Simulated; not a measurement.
These are results of DFT PBE, scalar-relativistic, plane waves, PAW, not measurements. All cells share a 420 eV cutoff and Γ-centred k meshes spaced at most about 0.3 Å⁻¹ (about 0.25 or finer for metals, 2π included). Spin is collinear in cells that carry moments; the others ran without spin or lost their moments.

Each guess is relaxed in cell and atoms at zero pressure, on a coarse mesh first where it starts far from rest and then on a converged one. The steps can't lower the symmetry of the start, but it can rise. Energies are static (0 K, no zero-point motion).

Two unrelaxed guesses for YbTi3:

A.

```
CELL_PARAMETERS angstrom
0.00000 3.47211 3.47211
3.47211 0.00000 3.47211
3.47211 3.47211 0.00000
ATOMIC_POSITIONS crystal
Yb 0.00000 0.00000 0.00000
Ti 0.50000 0.50000 0.50000
Ti 0.75000 0.75000 0.75000
Ti 0.25000 0.25000 0.25000
```

B.

```
CELL_PARAMETERS angstrom
5.80538 0.00000 0.00000
-2.90269 5.02761 0.00000
0.00000 0.00000 4.33169
ATOMIC_POSITIONS crystal
Yb 0.66667 0.33333 0.75000
Yb 0.33333 0.66667 0.25000
Ti 0.15981 0.31962 0.75000
Ti 0.84019 0.15981 0.25000
Ti 0.84019 0.68038 0.25000
Ti 0.15981 0.84019 0.75000
Ti 0.68038 0.84019 0.75000
Ti 0.31962 0.15981 0.25000
```

Problem. Which guess leads to the lower structure, and by how much?

Solution. B ends lower, by 129 meV/atom. A: Fm-3m at 20.9 Å³/atom → Fm-3m (BiF3 (D0_3) type) at 20.2 Å³/atom; B: P6_3/mmc at 15.8 Å³/atom → P6_3/mmc (Ni3Sn (D0_19) type) at 20.2 Å³/atom. Counting all near atoms (those within 1.25 times the shortest distance at each site; a plus sign parts nearer from farther groups), the end of A has Yb 8+6, Ti 8+6 and the end of B has Yb 12, Ti 12. End of A. Conventional cell: a = 6.868 Å. Yb is surrounded by 8 Ti at 2.97 Å and 6 Ti at 3.43 Å; Ti on a site of symmetry m-3m has 8 Ti at 2.97 Å and 6 Yb at 3.43 Å; Ti on a site of symmetry -43m is surrounded by 4 Ti at 2.97 Å, 4 Yb at 2.97 Å and 6 Ti at 3.43 Å. End of B. Conventional cell: a = 6.233 Å, c = 4.813 Å. Around Yb lie 12 Ti at 3.09–3.12 Å; Ti has 6 Ti at 2.87–2.92 Å, 4 Yb at 3.09–3.12 Å and 2 Ti at 3.36 Å.

Ends held by symmetry can be saddle points. Even the lowest of the cells shown lies +0.24 eV/atom against the elements. The 4f shell of Yb is treated without a Hubbard U. The magnetic state reached may not be the lowest. Some types were kept out of the candidates beforehand, so the set may lack a known form.
